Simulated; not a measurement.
Level of theory: DFT PBE, scalar-relativistic, plane waves, PAW. All cells share a 420 eV cutoff and Γ-centred k meshes spaced at most about 0.3 Å⁻¹ (about 0.25 or finer for metals, 2π included). Collinear spin in cells that started with moments and kept them past the coarse steps, no spin elsewhere.

These are static total energies at zero pressure.

Compare these two cells of FeCo, each relaxed at this level.

A. (site moments Fe 2.4; Co 1.7 μB) Space group P-6m2 (No. 187), hexagonal, a = 2.498 Å, c = 4.206 Å. Around Fe lie 6 Fe at 2.50 Å and 6 Co at 2.55 Å; Co is surrounded by 6 Co at 2.50 Å and 6 Fe at 2.55 Å.

B. (site moments Fe 2.5; Co 1.7 μB) Space group R-3m (No. 166), trigonal, a = 2.535 Å, c = 12.266 Å. Fe has 6 Co at 2.51 Å and 6 Fe at 2.54 Å; Co has 6 Fe at 2.51 Å and 6 Co at 2.54 Å.

Task: Which would you expect to be lower, and how large is the difference?

Result: B is lower, by 54 meV/atom. A has Fe and Co ordered on hcp sites, space group P-6m2 (No. 187), 11.4 Å³/atom and no gap on its mesh; B has the CuPt (L1_1) type, space group R-3m (No. 166), 11.4 Å³/atom and no gap. Even the lower one lies +0.06 eV/atom against the reference forms of the elements (uncorrected), so neither is stable at this level. Both come from invented guesses. The part of the Crystallography Open Database at hand lists FeCo in space group No. 221, which no cell shown has.

The magnetic state reached may not be the lowest. Cells relaxed within their symmetry can be saddle points. Some candidate types were left out of the draw beforehand, so a known form may be missing.

The preference for B is mainly a matter of stacking. Both cells alternate close-packed Fe and Co layers, giving each atom six like and six unlike near neighbours, and their volumes and moments are almost the same. Neither nearest-neighbour chemical order nor a collapse of magnetism therefore explains the gap. What changes is the layer sequence, hexagonal in A and cubic-like in B, and with it the spacing: unlike contacts are the longer ones in A but the shorter ones in B. This suggests better Fe–Co d-band hybridisation across the layers in B, though the distances alone don't prove it.

The positive energy relative to the elements doesn't argue against ordered FeCo as such. The known ordered phase is of CsCl type, built on a bcc lattice, where each atom has only unlike nearest neighbours. With the majority d band nearly full, the minority-band filling favours that lattice over close packing. The result thus ranks two close-packed stackings, without measuring how far either lies above the CsCl-type phase.

Run times: of two of the runs behind this (PBE cell relaxation; inputs of 2 atoms), the shorter needed 12 min of wall time and the longer 24 min, on one thread of Intel Xeon at 2.5 GHz (Skylake/Cascade Lake). Launch command: `dft run input.yaml --threads 1 --pin off --max-ram 2560MiB --backend cpu --events-out ev --progress --plain --runs-dir out`. The hosts were shared, so the times are rough. The program was a development build.
